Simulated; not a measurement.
# Cs₂InAgCl₆, a known structure type with other elements, at an estimated volume

```
In Ag Cs Cl
1.0
     0.00000    5.36515    5.36515
     5.36515    0.00000    5.36515
     5.36515    5.36515    0.00000
In Ag Cs Cl
1 1 2 6
Cartesian
  0.0000 0.0000 0.0000
  5.3652 5.3652 5.3652
  8.0477 8.0477 8.0477
  2.6826 2.6826 2.6826
  5.3652 5.3652 8.0713
  5.3652 5.3652 2.6590
  8.0713 5.3652 5.3652
  2.6590 5.3652 5.3652
  5.3652 8.0713 5.3652
  5.3652 2.6590 5.3652
```

Level: PBE, no spin polarisation; 420 eV; 6×6×6 Γ-centred mesh; fermi-dirac occupations (width 0.1 eV); the program, fixed geometry.

**Question.** What do density and ELF say about some of the short contacts?

**Answer.** In–Cl at 2.66 Å: least valence density 0.30 e/Å³ and ELF 0.23 there. Ag–Cl at 2.71 Å: least valence density 0.25 e/Å³ and ELF 0.14 there. Cs–Cl at 3.79 Å: least valence density 0.04 e/Å³ and ELF 0.02 there, a closed-shell (ionic or weak) contact. Both are smooth PAW fields, read partly inside the augmentation spheres.

**Question.** Is the cell too large or too small?

**Answer.** The pressure is -1.1 GPa (compression positive), so with the atoms held at these fractions the cell would first shrink.

**Question.** What is the band gap?

**Answer.** The gap is 0.50 eV, direct at the points sampled.

**Question.** Which element gives electrons and which takes them?

**Answer.** Bader charges in e: Cs +0.88, In +1.53, Ag +0.65, Cl -0.66. In the mean In gives up most and Cl takes most.

**Question.** Which orbitals make up the band edges?

**Answer.** Within 0.7 eV of the edges, the states project mainly on Cl p (51 %) and Ag d (44 %) below the gap and on In s (42 %), Cl p (24 %) and Ag s (21 %) above it.

Origin: a known structure type with other elements, at an estimated volume, so it need not be a known compound.

Time and hardware: the run behind this (10 atoms in its input) needed 67 s (wall time) on one thread (processor not recorded). The program was a development build.
